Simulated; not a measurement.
**A defect in a wire: Ni wire along [100], 4 atoms a period, Cu and Cu in place of neighbours Ni and Ni**

What does the defect do to the conductance?

Program: an electronic-structure code. Level of theory: DFT PBE, plane waves, PAW; relaxation of a wire's period, in the first sound run; inputs show where later runs differ. Results are calculated unless marked as measured.

## Step 1: Set-up

The cell holds 4 atoms: 4 Ni. Its edges and angles: a = 8.560 Å, b = 8.560 Å, c = 3.520 Å, α = 90.0°, β = 90.0°, γ = 90.0°. Vacuum lies along a and b. The structure's axis is c.

Structure file:

```cif
data_structure
_symmetry_space_group_name_H-M 'P 1'
_symmetry_Int_Tables_number 1
_cell_length_a 8.5600
_cell_length_b 8.5600
_cell_length_c 3.5200
_cell_angle_alpha 90.000
_cell_angle_beta 90.000
_cell_angle_gamma 90.000
_cell_volume 257.92
loop_
_atom_site_label
_atom_site_type_symbol
_atom_site_fract_x
_atom_site_fract_y
_atom_site_fract_z
_atom_site_occupancy
Ni1 Ni 0.39720 0.39720 0.00000 1
Ni2 Ni 0.60280 0.60280 0.00000 1
Ni3 Ni 0.39720 0.60280 0.50000 1
Ni4 Ni 0.60280 0.39720 0.50000 1
```

## Step 2: Relaxing the period

Band widths follow the bond lengths, so the wire is relaxed first. The atoms and the third cell vector are free; the box across stays fixed as vacuum. Moments are seeded so that a magnetic state can form if it lies lower. A Fermi-Dirac smearing is set since the result may be a metal. The pressure printed is a third of the stress's trace over the whole box, vacuum included; only the stress along the axis is relaxed.

input.yaml reads:

```yaml
crystal:
  lattice:
    - [8.56, 0.0, 0.0]
    - [0.0, 8.56, 0.0]
    - [0.0, 0.0, 3.52]
  atoms:
    - { symbol: Ni, position: [0.397196262, 0.397196262, 0.0], spin: 0.8 }
    - { symbol: Ni, position: [0.602803738, 0.602803738, 0.0], spin: 0.8 }
    - { symbol: Ni, position: [0.397196262, 0.602803738, 0.5], spin: 0.8 }
    - { symbol: Ni, position: [0.602803738, 0.397196262, 0.5], spin: 0.8 }
magnetization:
  spin_polarized: true
kpoints:
  mp_grid: { grid: [1, 1, 23] }
scf:
  occupations: { method: fermi_dirac, width: 0.05 }
hamiltonian:
  xc: pbe
relax:
  cell: { fix: [a, b, alpha, beta, gamma] }
  max_steps: 60
```

The run is started by

```
$ dft run input.yaml --threads 4 --pin off --max-ram 16384MiB --backend cpu --events-out ev --progress --plain --runs-dir out
```

Numbers of over 12 decimals in the logs are rounded to 6 here.

The log of the run:

```text
Engine: dft, aarch64-unknown-linux-gnu
Pseudopotentials: kind: paw
Pseudopotential: Ni, paw, valence charge 18, recommended cutoff 420 eV (normal), Ni.paw
Functional definition: PBE
  parameter kappa = 0.804
  parameter beta = 0.066725
  exchange = pbe_x(kappa = kappa, mu = beta*pi^2/3)
  correlation = pbe_c(beta = beta)
Crystal: 4 atoms, lattice volume = 257.923 Å³
Basis set: ecut = 420 eV, 5035 PW (Γ), exchange–correlation on 120×120×48 points (8 copies of the dense FFT grid, shifted against one another)
Bands: 46, of which v1, the nominal top of the filled ones, is band 36 counted from 1 (35 counted from 0)
Symmetry: 16 space group operations
Space group: P42/mcm (ITA 132), of the structure as read, at distance tolerance 6.4e-5 Å
Magnetic group: BNS 132.447 (UNI 1107), of the structure as read, at distance tolerance 6.4e-5 Å
k-points: 12 of 23
Non-local potential: Ni, projectors of the file, l = 0: 3, l = 1: 2, l = 2: 3, l = 3: 1
PAW form: soft (Blöchl's): semilocal exchange-correlation on the pseudo side does not see the compensation charge
PAW one-centre angular grid: Ni, 590 points (default); XC on 64 Gauss nodes
Initial density: superposition of atomic densities (neutral atoms: chi_scale 0, normalization atom)
Starting moments: Σ|m| = 3.2 μB on 4 of 4 sites
Initial wavefunctions: pseudopotential atomic-orbital guess
Functional: x = pbe(κ = 0.804, μ = 0.219515), c = pbe(β = 0.066725)
SCF iter   1: F=—  HF=-23346.683648 eV  |F-HF|=—  |Δ(HF+E_count)|=         —  Δρ=3.26e-2 (↑3.26e-2 ↓2.20e-2)  dr2=1.06e1  dr2_m=2.20e-1  M=3.468 μB ∫|m|=3.560 μB  β_m=0.30  ethr=3.10e-3  ⟨swp⟩=7.2  Hψ=5075  notcnv=0  defer=8
Mixer restart at iter 1: flushing history
preconditioner: auto → LDOS  [metal: Δε(μ)=0.004 eV  Ē_g=4.924 eV  σ=0.050 eV  W_gap=0.02  n_scr=46 (ndim 8)  ℏωp=14.6 eV  f_vac=0.628  D(μ)=20.03/eV (n_scr^D=244)]
spin=Collinear: LDOS preconditioning applied to the charge; magnetization (m = ρ↑ − ρ↓) channel mixes plain (no charge-response kernel on spin).
SCF iter   2: F=—  HF=-23348.021912 eV  |F-HF|=—  |Δ(HF+E_count)|=    1.34e0  Δρ=2.21e-2 (↑2.21e-2 ↓1.14e-2)  dr2=3.28e0  dr2_m=2.49e-1  M=3.767 μB ∫|m|=3.865 μB  β_m=0.49  ethr=3.10e-3  ⟨swp⟩=3.0  Hψ=2022  notcnv=0  defer=48
SCF iter   3: F=—  HF=-23350.850194 eV  |F-HF|=—  |Δ(HF+E_count)|=    2.83e0  Δρ=6.37e-3 (↑6.37e-3 ↓4.36e-3)  dr2=1.34e-1  dr2_m=4.31e-2  M=3.956 μB ∫|m|=4.127 μB  β_m=0.69  ethr=3.10e-3  ⟨swp⟩=3.5  Hψ=1937  notcnv=0  defer=45
SCF iter   4: F=—  HF=-23351.478749 eV  |F-HF|=—  |Δ(HF+E_count)|=         —  Δρ=2.64e-3 (↑2.43e-3 ↓2.64e-3)  dr2=2.35e-2  dr2_m=1.34e-2  M=3.771 μB ∫|m|=4.010 μB  β_m=0.69  ethr=1.86e-4  ⟨swp⟩=3.5  Hψ=2066  notcnv=0  defer=42
Mixer restart at iter 4: flushing history
SCF iter   5: F=—  HF=-23351.490856 eV  |F-HF|=—  |Δ(HF+E_count)|=   1.21e-2  Δρ=3.18e-3 (↑7.05e-4 ↓3.18e-3)  dr2=2.14e-2  dr2_m=5.11e-3  M=3.736 μB ∫|m|=3.975 μB  β_m=0.79  ethr=3.27e-5  ⟨swp⟩=2.4  Hψ=1826  notcnv=0  defer=42
SCF iter   6: F=—  HF=-23351.502431 eV  |F-HF|=—  |Δ(HF+E_count)|=   1.16e-2  Δρ=2.00e-3 (↑2.00e-3 ↓1.88e-3)  dr2=2.04e-2  dr2_m=2.80e-4  M=3.759 μB ∫|m|=4.001 μB  β_m=0.65  ethr=2.98e-5  ⟨swp⟩=2.0  Hψ=2035  notcnv=0  defer=42
SCF iter   7: F=—  HF=-23351.495400 eV  |F-HF|=—  |Δ(HF+E_count)|=   7.03e-3  Δρ=7.85e-4 (↑1.88e-4 ↓7.85e-4)  dr2=7.05e-4  dr2_m=5.21e-4  M=3.719 μB ∫|m|=3.960 μB  β_m=0.74  ethr=2.84e-5  ⟨swp⟩=2.0  Hψ=1940  notcnv=0  defer=42
SCF iter   8: F=—  HF=-23351.495654 eV  |F-HF|=—  |Δ(HF+E_count)|=   2.54e-4  Δρ=3.42e-4 (↑6.47e-5 ↓3.42e-4)  dr2=1.68e-4  dr2_m=6.62e-5  M=3.722 μB ∫|m|=3.961 μB  β_m=0.87  ethr=9.80e-7  ⟨swp⟩=2.5  Hψ=1867  notcnv=0  defer=42
SCF iter   9: F=—  HF=-23351.495821 eV  |F-HF|=—  |Δ(HF+E_count)|=   1.68e-4  Δρ=1.54e-4 (↑5.48e-5 ↓1.54e-4)  dr2=1.69e-5  dr2_m=1.45e-5  M=3.724 μB ∫|m|=3.962 μB  β_m=0.93  ethr=2.33e-7  ⟨swp⟩=2.0  Hψ=1649  notcnv=0  defer=42
SCF iter  10: F=—  HF=-23351.495849 eV  |F-HF|=—  |Δ(HF+E_count)|=   2.80e-5  Δρ=3.05e-5 (↑1.56e-5 ↓3.05e-5)  dr2=1.59e-6  dr2_m=5.00e-7  M=3.728 μB ∫|m|=3.967 μB  β_m=0.94  ethr=2.34e-8  ⟨swp⟩=2.0  Hψ=2082  notcnv=0  defer=42
SCF iter  11: F=—  HF=-23351.495851 eV  |F-HF|=—  |Δ(HF+E_count)|=   1.54e-6  Δρ=1.14e-5 (↑4.38e-6 ↓1.14e-5)  dr2=2.19e-7  dr2_m=5.51e-8  M=3.728 μB ∫|m|=3.967 μB  β_m=0.97  ethr=2.21e-9  ⟨swp⟩=2.0  Hψ=1962  notcnv=0  defer=42
SCF iter  12: F=—  HF=-23351.495851 eV  |F-HF|=—  |Δ(HF+E_count)|=   4.68e-8  Δρ=3.40e-6 (↑8.59e-7 ↓3.40e-6)  dr2=1.54e-8  dr2_m=7.03e-9  M=3.728 μB ∫|m|=3.967 μB  β_m=0.99  ethr=3.05e-10  ⟨swp⟩=2.1  Hψ=1645  notcnv=0  defer=42
SCF iter  13: F=-23351.495851 eV  HF=-23351.495851 eV  |F-HF|=1.94e-9  |Δ(HF+E_count)|=   3.89e-9  Δρ=1.00e-6 (↑2.69e-7 ↓1.00e-6)  dr2=2.11e-9  dr2_m=4.10e-10  M=3.728 μB ∫|m|=3.967 μB  ethr=2.14e-11  ⟨swp⟩=2.0  Hψ=3231  notcnv=0
SCF 1 converged in 13 iterations: F = -23351.495851 eV  dr2 = 2.11e-9
  greatest PAW one-centre occupation: 1.002 electrons in one spin orbital (limit 2), on the Ni atom at site 3 (counted from 0), in its partial waves of l = 1
relax step   1: F+E_penalty+E_count = -23351.49585096 eV  Δ(F+E_penalty+E_count) = +0.000e0 eV  max|allowed force component| = 1.113e0 eV/Å  Δτ_max = 0.0000 Å  P = -2.982 GPa  Ω = 257.923 Å³  fix = [a, b, alpha, beta, gamma]  reactions: a -2.348, b -2.348 GPa  (13 SCF iters, dr2 threshold 1.00e-7 eV, accepted)
Crystal: 4 atoms, lattice volume = 248.476 Å³
Basis set: ecut = 420 eV, 4875 PW (Γ), exchange–correlation on 120×120×48 points (8 copies of the dense FFT grid, shifted against one another)
Initial density: handed on by an earlier stage of this run
Starting moments: Σ|m| = 3.2 μB on 4 of 4 sites; this step starts from the density that it was given
Initial wavefunctions: those handed on with the density
iter 1 solved again at ethr=1.56e-4 eV; its pass at ethr=3.10e-3 eV (dr2=1.13e-1 eV) is discarded
SCF iter   1: F=—  HF=-23351.928726 eV  |F-HF|=—  |Δ(HF+E_count)|=         —  Δρ=4.89e-3 (↑3.52e-3 ↓4.89e-3)  dr2=1.19e-1  dr2_m=1.11e-2  M=3.711 μB ∫|m|=3.931 μB  β_m=0.30  ethr=1.56e-4  ⟨swp⟩=2.2  Hψ=6036  notcnv=0
preconditioner: auto → LDOS  [metal: Δε(μ)=0.012 eV  Ē_g=4.859 eV  σ=0.050 eV  W_gap=0.06  n_scr=46 (ndim 8)  ℏωp=14.9 eV  f_vac=0.664  D(μ)=11.73/eV (n_scr^D=102)]
spin=Collinear: LDOS preconditioning applied to the charge; magnetization (m = ρ↑ − ρ↓) channel mixes plain (no charge-response kernel on spin).
[...]
relax step   9: F+E_penalty+E_count = -23353.54834536 eV  Δ(F+E_penalty+E_count) = -1.168e-1 eV  max|allowed force component| = 7.771e-3 eV/Å  Δτ_max = 0.0341 Å  P = +0.631 GPa  Ω = 171.000 Å³  energy of the carried Pulay correction = +7.995e-3 eV  fix = [a, b, alpha, beta, gamma]  reactions: a +0.178, b +0.178 GPa  (8 SCF iters, dr2 threshold 4.00e-7 eV, accepted)
relax step  10: F+E_penalty+E_count = -23353.56087382 eV  Δ(F+E_penalty+E_count) = -1.253e-2 eV  max|allowed force component| = 1.961e-2 eV/Å  Δτ_max = 0.0066 Å  P = +0.009 GPa  Ω = 173.924 Å³  energy of the carried Pulay correction = +7.674e-3 eV  fix = [a, b, alpha, beta, gamma]  reactions: a +0.076, b +0.076 GPa  (7 SCF iters, dr2 threshold 4.00e-7 eV, accepted)
relax step  11: F+E_penalty+E_count = -23353.56101948 eV  Δ(F+E_penalty+E_count) = -1.457e-4 eV  max|allowed force component| = 4.085e-3 eV/Å  Δτ_max = 0.0019 Å  P = +0.112 GPa  Ω = 173.799 Å³  energy of the carried Pulay correction = +7.687e-3 eV  fix = [a, b, alpha, beta, gamma]  reactions: a +0.165, b +0.165 GPa  (7 SCF iters, dr2 threshold 3.89e-8 eV, accepted)
Basis set: ecut = 420 eV, 3343 PW (Γ), exchange–correlation on 120×120×32 points (8 copies of the dense FFT grid, shifted against one another)
Initial wavefunctions: pseudopotential atomic-orbital guess (no wavefunctions were taken with the density)
iter 1 solved again at ethr=3.90e-6 eV; its pass at ethr=3.10e-3 eV (dr2=2.81e-3 eV) is discarded
SCF iter   1: F=—  HF=-23353.554249 eV  |F-HF|=—  |Δ(HF+E_count)|=         —  Δρ=6.40e-4 (↑2.60e-4 ↓6.40e-4)  dr2=9.47e-4  dr2_m=6.30e-5  M=3.227 μB ∫|m|=3.585 μB  β_m=0.65  ethr=3.90e-6  ⟨swp⟩=3.0  Hψ=7433  notcnv=0
preconditioner: auto → LDOS  [metal: Δε(μ)=0.054 eV  Ē_g=5.982 eV  σ=0.050 eV  W_gap=0.26  n_scr=12 (ndim 8)  ℏωp=17.8 eV  f_vac=0.617  D(μ)=8.39/eV (n_scr^D=66)]
spin=Collinear: LDOS preconditioning applied to the charge; magnetization (m = ρ↑ − ρ↓) channel mixes plain (no charge-response kernel on spin).
SCF iter   2: F=—  HF=-23353.554224 eV  |F-HF|=—  |Δ(HF+E_count)|=   2.46e-5  Δρ=2.43e-4 (↑2.43e-4 ↓2.28e-4)  dr2=4.12e-4  dr2_m=3.83e-7  M=3.224 μB ∫|m|=3.581 μB  β_m=0.58  ethr=1.32e-6  ⟨swp⟩=1.9  Hψ=1158  notcnv=0
SCF iter   3: F=—  HF=-23353.554190 eV  |F-HF|=—  |Δ(HF+E_count)|=   3.42e-5  Δρ=1.30e-4 (↑8.36e-5 ↓1.30e-4)  dr2=1.72e-5  dr2_m=1.32e-5  M=3.221 μB ∫|m|=3.576 μB  β_m=0.66  ethr=5.72e-7  ⟨swp⟩=1.0  Hψ=1106  notcnv=0
SCF iter   4: F=—  HF=-23353.554216 eV  |F-HF|=—  |Δ(HF+E_count)|=   2.55e-5  Δρ=1.15e-4 (↑1.15e-4 ↓4.07e-5)  dr2=3.95e-5  dr2_m=2.53e-6  M=3.221 μB ∫|m|=3.576 μB  β_m=0.66  ethr=2.38e-8  ⟨swp⟩=2.3  Hψ=2223  notcnv=0
SCF iter   5: F=—  HF=-23353.554211 eV  |F-HF|=—  |Δ(HF+E_count)|=   4.52e-6  Δρ=3.87e-5 (↑1.37e-5 ↓3.87e-5)  dr2=4.91e-6  dr2_m=3.78e-7  M=3.220 μB ∫|m|=3.574 μB  β_m=0.52  ethr=2.38e-8  ⟨swp⟩=2.1  Hψ=1686  notcnv=0
SCF iter   6: F=—  HF=-23353.554209 eV  |F-HF|=—  |Δ(HF+E_count)|=   1.69e-6  Δρ=8.52e-6 (↑5.48e-6 ↓8.52e-6)  dr2=3.28e-8  dr2_m=5.59e-8  M=3.220 μB ∫|m|=3.574 μB  β_m=0.68  ethr=6.82e-9  ⟨swp⟩=2.0  Hψ=1560  notcnv=0
SCF iter   7: F=—  HF=-23353.554210 eV  |F-HF|=—  |Δ(HF+E_count)|=   7.23e-8  Δρ=3.43e-6 (↑3.43e-6 ↓2.46e-6)  dr2=8.85e-8  dr2_m=1.63e-9  M=3.220 μB ∫|m|=3.574 μB  β_m=0.42  ethr=4.55e-11  ⟨swp⟩=3.3  Hψ=2315  notcnv=0
SCF iter   8: F=—  HF=-23353.554210 eV  |F-HF|=—  |Δ(HF+E_count)|=   2.00e-8  Δρ=8.23e-7 (↑4.81e-7 ↓8.23e-7)  dr2=1.82e-9  dr2_m=3.20e-10  M=3.220 μB ∫|m|=3.574 μB  β_m=0.59  ethr=4.55e-11  ⟨swp⟩=2.1  Hψ=1539  notcnv=0
SCF iter   9: F=—  HF=-23353.554210 eV  |F-HF|=—  |Δ(HF+E_count)|=   8.37e-7  Δρ=1.70e-7 (↑1.06e-7 ↓1.70e-7)  dr2=3.58e-11  dr2_m=1.94e-11  M=3.220 μB ∫|m|=3.574 μB  β_m=0.73  ethr=2.52e-12  ⟨swp⟩=3.6  Hψ=2391  notcnv=0
SCF iter  10: F=—  HF=-23353.554210 eV  |F-HF|=—  |Δ(HF+E_count)|=   1.46e-8  Δρ=5.40e-8 (↑4.86e-8 ↓5.40e-8)  dr2=5.38e-12  dr2_m=2.23e-12  M=3.220 μB ∫|m|=3.574 μB  β_m=0.85  ethr=1.00e-12  ⟨swp⟩=2.5  Hψ=1667  notcnv=0
SCF iter  11: F=-23353.554210 eV  HF=-23353.554210 eV  |F-HF|=1.09e-11  |Δ(HF+E_count)|=   1.21e-9  Δρ=1.84e-8 (↑5.60e-9 ↓1.84e-8)  dr2=3.32e-13  dr2_m=1.98e-13  M=3.220 μB ∫|m|=3.574 μB  ethr=1.00e-12  ⟨swp⟩=3.0  Hψ=4185  notcnv=0
SCF 12 converged in 11 iterations: F = -23353.554210 eV  dr2 = 3.32e-13
relax step  12: F+E_penalty+E_count = -23353.55421043 eV  Δ(F+E_penalty+E_count) = +6.809e-3 eV  max|allowed force component| = 5.252e-3 eV/Å  Δτ_max = 0.0000 Å  P = +0.114 GPa  Ω = 173.799 Å³  fix = [a, b, alpha, beta, gamma]  reactions: a +0.169, b +0.169 GPa  stress off target by 2.43e-3 GPa on what of the cell is left free  SCF on the basis re-selected at this cell (its energy is not comparable with the rows above)  (11 SCF iters)
basis re-selected at this cell: Δ(F+E_penalty+E_count) = +6.809e-3 eV, ΔP = +0.002 GPa vs the last step (what re-selecting the basis moved, of the pressure what is left beyond the Pulay correction that the steps carried, after the strain that the cell walked since its last selection, with what the two solves' SCF thresholds leave and, on support functions, any second-order correction that the steps lacked; it is no measure of the basis error at this ecutwfc). The dense FFT grid was sized anew with the basis: this SCF ran on 60×60×16 points, the steps before it on 60×60×24, so part of this shift can come from that change (see relax.cell in the input reference). [rest of the remark cut]
SCF converged after 11 iterations
Magnetization: 3.2201 μB (37.6101 up, 34.3899 down)
Absolute magnetization: 3.5765 μB (∫|ρ↑−ρ↓|, with the PAW one-centre terms)
Spin contamination: 0.0533 ħ² per cell (⟨S²⟩ above its minimum at these occupations)
Per-site moments (μB) at R_I (Å): [(0.830173, 0.974811), (0.830173, 0.974811), (0.830173, 0.974811), (0.830173, 0.974811)]
Free energy (F): -23353.554210 eV
Harris-Foulkes:  -23353.554210 eV  (|F-HF|=1.09e-11)
Internal energy: -23353.486067 eV  (E = F + TS)
E sigma→0 (E₀):  -23353.520139 eV
Entropy (-TS):   -0.068143 eV (-17.036 meV/atom)
Fermi energy:    1.211261 eV
--- Per-component energies (eV) ---
  E_band       = -2332.694315
  E_kinetic    = 1126.466750
  E_local      = -40340.297910  (includes V_loc(G=0)·N_el)
  E_nonlocal   = 2559.924270
  E_hartree    = 18436.981593
  E_xc         = -331.435816
  E_vxc        = -426.548176  (∫ρ·V_xc dr)
  E_paw        = -6532.827286  (= ΣΔE_a)
  E_vpaw       = -2126.204461  (= ΣTr[D̂ρ^β])
  E_aug_tail   = 0.002028  (compensation charges beyond the density's cutoff)
  E_ewald      = 1727.700304
  E_smearing   = -0.068143  (= −TS)
  E_closure    = -0.000000  (closes the sum)
  Σ components = -23353.554210   (vs F -23353.554210, Δ=0.00e0)
--- Forces (eV/Å), atoms counted from 1 ---
  atom   1  Ni    -0.00525250    -0.00525250     0.00000000
  atom   2  Ni     0.00525250     0.00525250     0.00000000
  atom   3  Ni    -0.00525250     0.00525250     0.00000000
  atom   4  Ni     0.00525250    -0.00525250     0.00000000
  max |Σ_I F_I| component: 1.73e-18 eV/Å
--- Stress (GPa, compression-positive) ---
        0.169336       0.000000       0.000000
        0.000000       0.169336       0.000000
        0.000000       0.000000       0.002426
  P = ⅓ Tr σ = 0.1137 GPa (1.137 kbar)
--- Relaxed structure (11 steps of the walk, 11 accepted, 1 SCFs on fresh bases) ---
  F+E_penalty+E_count = -23353.55421043 eV   max|allowed force component| = 5.252e-3 eV/Å   (the final SCF, on the basis selected at the relaxed cell)
  cell:  # Å, volume = 173.7987 Å³
    - [8.56, 0.0, 0.0]
    - [0.0, 8.56, 0.0]
    - [0.0, 0.0, 2.371915]
  atoms:
    - { symbol: Ni, position: [0.380605, 0.380605, 0.0] }
    - { symbol: Ni, position: [0.619395, 0.619395, 0.0] }
    - { symbol: Ni, position: [0.380605, 0.619395, 0.5] }
    - { symbol: Ni, position: [0.619395, 0.380605, 0.5] }
```

It took 54 s on 4 threads of Arm Neoverse V2, shared host; peak memory 0.71 GiB.

Relaxation path:

```csv
step,energy less that of the first step (eV),largest force component (eV/Å),pressure (GPa),volume (Å³)
1,0.0000,1.1128,-2.98,257.92
2,-0.4089,0.5831,-1.70,248.48
3,-0.5510,0.3890,0.69,235.90
4,-0.5920,0.1758,0.07,234.25
5,-0.7869,0.0613,-0.81,221.62
6,-1.1229,0.1348,-1.20,209.04
7,-1.5520,0.1051,-2.02,196.14
8,-1.9357,0.0394,-1.28,183.57
9,-2.0525,0.0078,0.63,171.00
10,-2.0650,0.0196,0.01,173.92
11,-2.0652,0.0041,0.11,173.80
12*,-2.0584,0.0053,0.11,173.80
```

Relaxation steps marked * repeat the geometry before them on a plane-wave basis chosen anew for their cell, so energy and pressure can jump there.

The run keeps the 16 symmetry operations that it works with, so distortions that break them were not tested.

```csv
cell as run,before,after,change
c (Å),3.520,2.372,-32.6 %
```

The atoms that moved most (Å, along periodic axes as changes of fractional coordinates times the final cell, across vacuum about the mean position):

```csv
atom,dx,dy,dz,length
Ni1,-0.142,-0.142,0.000,0.201
Ni2,0.142,0.142,0.000,0.201
Ni3,-0.142,0.142,0.000,0.201
Ni4,0.142,-0.142,0.000,0.201
```

This step gave:

```
energy at zero smearing    : -23353.5201 eV
total moment               : 3.220 μB
absolute moment            : 3.576 μB
cell length along the wire : 2.372 Å
```

Site moment by atom:

```csv
atom,site moment (μB)
Ni1,0.830
Ni2,0.830
Ni3,0.830
Ni4,0.830
```

The cell's length comes to 2.372 Å with an absolute moment of 3.58 μB a cell. That is -33 % against the start, more than a small adjustment. 4 contacts a cell pass between under 1.1 and over 1.27 times the sum of covalent radii, so the wire has rearranged from the shape that names it.

(Continued in part 2 of 4.)

[Logs are printed without paths, hosts, clocks, repeated set-up lines and the standing remarks that a program may print on its own settings, such as how far it seeks lower states.]

[Hosts, paths, dates, database ids (printed as entryN), source tags and the programs' standing remarks are cut or masked in the printed files.]
